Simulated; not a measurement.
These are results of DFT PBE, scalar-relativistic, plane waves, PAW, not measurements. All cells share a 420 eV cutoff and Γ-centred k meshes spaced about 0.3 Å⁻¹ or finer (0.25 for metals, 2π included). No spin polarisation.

All energies are static (0 K, no zero-point motion).

Two forms of Sn2GeTe4 were relaxed alike.

A.

```xyz
7
Lattice="2.1323 1.2311 13.9588 -2.1323 1.2311 13.9588 0.0000 -2.4622 13.9588" Properties=species:S:1:pos:R:3 pbc="T T T"
Sn    0.0000    0.0000   17.7218
Sn    0.0000    0.0000   24.1545
Ge    0.0000    0.0000    0.0000
Te    0.0000    0.0000    5.4423
Te    0.0000    0.0000   36.4340
Te    0.0000    0.0000   29.6016
Te    0.0000    0.0000   12.2747
```

B.

```xyz
7
Lattice="8.0256 -2.1082 0.0000 8.0256 2.1082 0.0000 -3.3754 0.0000 6.6519" Properties=species:S:1:pos:R:3 pbc="T T T"
Sn    3.1909    0.0000    1.8420
Sn    9.4848    0.0000    4.8099
Ge    0.0000    0.0000    0.0000
Te   12.3225    0.0000    3.6893
Te    0.3532    0.0000    2.9626
Te    5.9351    0.0000    0.2540
Te    6.7406    0.0000    6.3979
```

Question: Which form is favoured at zero pressure, and by what margin per atom?

Answer: A is lower, by 21 meV/atom. A has space group R-3m (No. 166), 31.4 Å³/atom and no gap on its mesh; B has space group C2/m (No. 12), 32.2 Å³/atom and no gap. Counting Ge or Te atoms around Sn (for each partner element, those within 1.25 times its shortest distance or 1.15 times the sum of covalent radii, where it is the nearest in units of that sum or under 1.3), A and B both have Sn 6. Both come from trial cells of a structure search.

For metals, differences of a few meV/atom aren't resolved. Weakly bound directions are ill-defined at this level, which has no dispersion term (R-3m), and this can change margins and order among such cells. Spin–orbit coupling, which can matter for Te, is left out. Cells relaxed within their symmetry can be saddle points.

Run times: of two of the runs behind this (PBE cell relaxation; inputs of 7 atoms), the shorter needed 16 min of wall time and the longer 20 min, on one thread of Intel Xeon at 2.7 GHz. Launch command: `dft run input.yaml --threads 1 --pin off --max-ram 2560MiB --backend cpu --events-out ev --progress --plain --runs-dir out`. The hosts were shared, and the program was a development build.
